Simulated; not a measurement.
## Sb2O: competing structures

All numbers below come from DFT PBE, scalar-relativistic, plane waves, PAW. All cells share a 420 eV cutoff and Γ-centred k meshes spaced at most about 0.3 Å⁻¹ (about 0.25 or finer for metals, 2π included). No spin polarisation.

The zero of energy is the elements' standard structures at the same level (O₂ as a molecule); no fitted shifts are applied.

Temperature and zero-point effects are left out. Only the structures computed here compete, so a lower one can exist. No dispersion correction is applied, so the spacing and binding between layers, chains or molecules are poorly described (P4_2/mnm, I4/mmm), and this can change margins and order among such cells. Spin–orbit coupling, which can matter for Sb, is left out.

Invented guesses were relaxed alike, and ends that match in structure were merged. ΔE counts from the first row. Coordination counts O atoms around Sb (those within 1.25 times the shortest such distance or 1.15 times the sum of covalent radii, 1.27 where that leaves under three; the shortest distance is added where it exceeds 1.18 times the sum of covalent radii). The ends were matched against large subsets of the Crystallography Open Database and the Materials Project, so a missing match doesn't prove that a structure is unreported.

```
#                              reached from            type and space group  atoms  Å³/atom     coordination  ΔE (meV/atom)  gap on mesh (eV)  in databases
1                      Zr2N type (P4_2/mnm)              P4_2/mnm (No. 136)      6     22.4             Sb 1              0              0.00      no match
2  In2Ag type (I4/mcm), changed on relaxing                P4/mmm (No. 123)      3     20.2  Sb 4 from 2.7 Å            261              0.00      no match
3                       MnAu2 type (I4/mmm)                I4/mmm (No. 139)      3     19.5  Sb 4 from 2.7 Å            292              0.00      no match
4                       FeSi2 type (P4/mmm)                P4/mmm (No. 123)      3     20.8  Sb 4 from 2.7 Å            350              0.00      no match
5                     EuTl2 type (P6_3/mmc)              P6_3/mmc (No. 194)      6     21.8  Sb 3 from 2.8 Å            366              0.00      no match
6                        In2Pt type (Fm-3m)  anti-fluorite, Fm-3m (No. 225)      3     20.5  Sb 4 from 2.7 Å            475              0.00      no match
7                       Li2Pt type (P6/mmm)                P6/mmm (No. 191)      3     20.7  Sb 6 from 3.2 Å            659              0.00      no match
```

The lowest: Space group P4_2/mnm (No. 136), tetragonal, a = 6.562 Å, c = 3.120 Å. Sb has 1 O at 2.04 Å; O has 2 Sb at 2.04 Å. Its energy over the elements is −0.21 eV/atom. A negative formation energy is needed for stability but isn't enough: competing phases decide. An observed structure of this formula, if there is one, may be missing.

```cif
data_structure
_symmetry_space_group_name_H-M 'P4_2/mnm'
_symmetry_Int_Tables_number 136
_cell_length_a 6.5620
_cell_length_b 6.5620
_cell_length_c 3.1201
_cell_angle_alpha 90.000
_cell_angle_beta 90.000
_cell_angle_gamma 90.000
_cell_volume 134.35
loop_
_atom_site_label
_atom_site_type_symbol
_atom_site_symmetry_multiplicity
_atom_site_Wyckoff_symbol
_atom_site_fract_x
_atom_site_fract_y
_atom_site_fract_z
_atom_site_occupancy
Sb1 Sb 4 f 0.21988 0.21988 0.00000 1
O1 O 2 a 0.00000 0.00000 0.00000 1
```

The second: Space group P4/mmm (No. 123), tetragonal, a = 4.458 Å, c = 3.051 Å. Sb is surrounded by 4 O at 2.70 Å and 6 Sb at 3.05–3.15 Å; O has 8 Sb at 2.70 Å and 2 O at 3.05 Å. Counting O atoms around Sb, the first has Sb 1 and the second has Sb 4 from 2.7 Å. The second holds Sb–Sb bonds in all directions (shortest 3.05 Å); in the first the shortest Sb–Sb distance is 3.12 Å, near bonding range too. Cells relaxed within their symmetry can be saddle points.

```
CELL_PARAMETERS angstrom
4.45822 0.00000 0.00000
0.00000 4.45822 0.00000
0.00000 0.00000 3.05127
ATOMIC_POSITIONS crystal
Sb 0.50000 0.00000 0.00000
Sb 0.00000 0.50000 0.00000
O 0.00000 0.00000 0.50000
```

Some candidate types were left out of the draw beforehand, so a known form may be missing.
